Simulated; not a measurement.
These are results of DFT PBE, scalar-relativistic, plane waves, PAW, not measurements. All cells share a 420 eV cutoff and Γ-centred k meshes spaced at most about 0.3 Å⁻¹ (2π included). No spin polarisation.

Each guess is relaxed in cell and atoms at zero pressure, on a coarse mesh first where it starts far from rest and then on a converged one. The steps can't lower the symmetry of the start, but it can rise. Energies are static (0 K, no zero-point motion).

Two unrelaxed guesses for ScAlN2:

A.

```
Sc Al N
1.0
     3.07863    0.00000    0.00000
    -1.53932    2.66618    0.00000
     0.00000    0.00000    5.59032
Sc Al N
1 1 2
Cartesian
  0.0000 0.0000 0.0000
  0.0000 0.0000 2.7952
  0.0000 1.7775 1.3137
  1.5393 0.8887 4.2766
```

B.

```
Sc Al N
1.0
     3.40373    0.00000    0.00000
    -1.70186    2.94771    0.00000
     0.00000    0.00000    5.44618
Sc Al N
1 1 2
Direct
  0.66667 0.33333 0.50000
  0.33333 0.66667 0.00000
  0.33333 0.66667 0.38000
  0.66667 0.33333 0.88000
```

Question: Do they relax into the same structure? If not, which is lower?

Answer: No. B ends lower, by 154 meV/atom. A: P-3m1 at 11.5 Å³/atom → P-3m1 at 10.2 Å³/atom; B: P3m1 at 13.7 Å³/atom → P3m1 at 12.5 Å³/atom. Counting N atoms around Al and Sc (those within 1.25 times the shortest such distance or 1.15 times the sum of covalent radii, 1.27 where that leaves under three), the end of A has Sc 6, Al 6 and the end of B has Sc 4, Al 4. End of A. Conventional cell: a = 3.010 Å, c = 5.212 Å. Around Sc lie 6 N at 2.24 Å, 2 Al at 2.61 Å and 6 Sc at 3.01 Å; Al has 6 N at 2.11 Å and 2 Sc at 2.61 Å; N has 3 Al at 2.11 Å and 3 Sc at 2.24 Å. End of B. Conventional cell: a = 3.340 Å, c = 5.197 Å. Sc is surrounded by 3 N at 2.03 Å, 1 N at 2.16 Å, 1 N at 3.03 Å and 6 Al at 3.18–3.29 Å; Al is surrounded by 4 N at 1.89–1.99 Å, 6 Sc at 3.18–3.29 Å and 1 N at 3.30 Å; around N on its first site lie 1 Al at 1.89 Å and 3 Sc at 2.03 Å; 1 more site not described.

Ends held by symmetry can be saddle points. Neither end is the lowest form computed: that has Sc and Al ordered on rock salt sites, space group R-3m (No. 166) and lies 51 meV/atom below the better end. Some structure types and database cells were kept out of the candidates from the start, so a known form may be missing.
